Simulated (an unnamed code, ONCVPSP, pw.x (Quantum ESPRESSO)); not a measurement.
**From atom to crystal: ONCV potential for Al (Z = 13)**

ONCVPSP 4.0.1.1 (patched build) input, shortened (lines: element, Z, core and valence counts, functional; n l f; lmax; l rc ep ncon nbas qcut; lloc lpopt rc5 dvloc0; l nproj debl; icmod fcfact rcfact), PBE, scalar-relativistic:

```
  Al 13.00    3    2        4      upf
    1    0    2.00
    2    0    2.00
    2    1    6.00
    3    0    2.00
    3    1    1.00
    2
    0    2.10    0.00    3    8    3.40
    1    2.05    0.00    4    8    3.60
    2    2.00    0.38    3    7    4.70
    4    5    1.35    0.00
    0    3    1.90
    1    2    1.60
    2    3    1.60
    0    0.00    0.00
```

Crystal test: sc Al in pw.x 7.5, no spin, 12³ k-points, Fermi–Dirac smearing 0.01 Ry, cutoffs 35/140 Ry. The lattice is a test structure that the element need not adopt, and mesh and smearing are coarse.

pw.x input:

```
&control
  calculation='scf', prefix='x', pseudo_dir='./', outdir='./tmp', tstress=.true., disk_io='none'
/
&system
  ibrav=0, nat=1, ntyp=1, ecutwfc=35, ecutrho=140, nbnd=8,
  occupations='smearing', smearing='fd', degauss=0.01
/
&electrons
  conv_thr=1e-09, mixing_beta=0.4, electron_maxstep=70
/
ATOMIC_SPECIES
Al 1.0 Al.UPF
CELL_PARAMETERS angstrom
  2.71830272 0.00000000 0.00000000
  0.00000000 2.71830272 0.00000000
  0.00000000 0.00000000 2.71830272
ATOMIC_POSITIONS crystal
Al 0.0000 0.0000 0.0000
K_POINTS automatic
12 12 12 0 0 0
```

```bash
pw.x < Al.scf.in > Al.scf.out
```

Q: How does the run end?

A: It converges; the pressure is 0.67 GPa against 0.26 GPa from all-electron LAPW.  The log shows:

```
     using ibrav=0 with symmetry is DISCOURAGED, use correct ibrav instead
     lattice parameter (alat)  =       5.1368  a.u.
     unit-cell volume          =     135.5470 (a.u.)^3
     number of electrons       =         3.00
     number of Kohn-Sham states=            8
     kinetic-energy cutoff     =      35.0000  Ry
     charge density cutoff     =     140.0000  Ry
     scf convergence threshold =      1.0E-09
     Exchange-correlation= PBE
     number of k points=    84  Fermi-Dirac smearing, width (Ry)=  0.0100
     iteration #  1     ecut=    35.00 Ry     beta= 0.40
     total energy              =      -4.12242286 Ry
     estimated scf accuracy    <       0.00268327 Ry
     iteration #  2     ecut=    35.00 Ry     beta= 0.40
     total energy              =      -4.12258928 Ry
     estimated scf accuracy    <       0.00090399 Ry
     iteration #  3     ecut=    35.00 Ry     beta= 0.40
     total energy              =      -4.12262390 Ry
     estimated scf accuracy    <       0.00000713 Ry
     iteration #  4     ecut=    35.00 Ry     beta= 0.40
     total energy              =      -4.12262502 Ry
     estimated scf accuracy    <       0.00000019 Ry
     iteration #  5     ecut=    35.00 Ry     beta= 0.40
     total energy              =      -4.12262504 Ry
     estimated scf accuracy    <          6.4E-09 Ry
     iteration #  6     ecut=    35.00 Ry     beta= 0.40
     the Fermi energy is     5.6146 ev
!    total energy              =      -4.12262505 Ry
     estimated scf accuracy    <          6.6E-11 Ry
     smearing contrib. (-TS)   =      -0.00231727 Ry
     The total energy is F=E-TS. E is the sum of the following terms:
     one-electron contribution =       2.34696281 Ry
     hartree contribution      =       0.03186938 Ry
     xc contribution           =      -1.52806057 Ry
     ewald contribution        =      -4.97107939 Ry
     convergence has been achieved in   6 iterations
          total   stress  (Ry/bohr**3)                   (kbar)     P=        6.72
     Message from routine punch:
     Nothing written, as per user request (disk_io='none')
```

Run time: one of the runs behind this, made with ONCVPSP, took 5 s (wall time) on one thread of Arm Neoverse N1. Launch command: `oncvpsp.x < Al.dat > Al.out`. The host was shared, so the time is rough.
